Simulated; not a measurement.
**CdPdF$_{6}$, a known structure type with other elements, at an estimated volume**

```xyz
8
Lattice="2.5765 4.4626 0.0000 -2.5765 4.4626 0.0000 0.0000 -2.9750 4.7666" Properties=species:S:1:pos:R:3 pbc="T T T"
Pd    0.0000    0.0000    0.0000
F    -1.0564    1.7017    3.5512
F     1.6309    2.6969    3.5512
F    -0.5746    4.5265    3.5512
F     1.0564    4.2484    1.2155
F    -1.6309    3.2532    1.2155
F     0.5746    1.4236    1.2155
Cd    0.0000    2.9750    2.3833
```

The numbers come from plane-wave PAW DFT: r2SCAN, spin-orbit coupling, 500 eV, 4×4×4 Γ-centred k points, fermi-dirac occupations (width 0.0191 eV). Nothing was relaxed.

The state carries no moments; the state need not be the lowest.

Problem. Metal or insulator? Give the gap.

Solution. The gap is 1.88 eV, direct at the points sampled.

Problem. Which element gives electrons and which takes them?

Solution. Bader charges in e: Cd +1.67, Pd +1.86, F -0.59. In the mean Pd gives up most and F takes most.

Problem. Where is the largest force?

Solution. The largest is on F2 (and as large on other atoms): 2.39 eV/Å, components (-1.24, -1.26, 1.61). It makes 28° with the line to a nearest neighbour, Pd1 at 1.96 Å, pointing towards it.

Problem. Is it stable against the elements?

Solution. -1.72 eV an atom against the elements' usual phases (free molecules for gases, crystals otherwise, with no correction for O₂ or N₂), so it is bound against them; other compounds may still compete. Relaxing would lower it.

Origin: a known structure type with other elements, at an estimated volume, so it need not be a known compound. Caveats: atoms or cell far from equilibrium.

Time and hardware: the run behind this (8 atoms in its input) took 3.8 min of wall time on 4 threads (processor not recorded). The program was a development build.
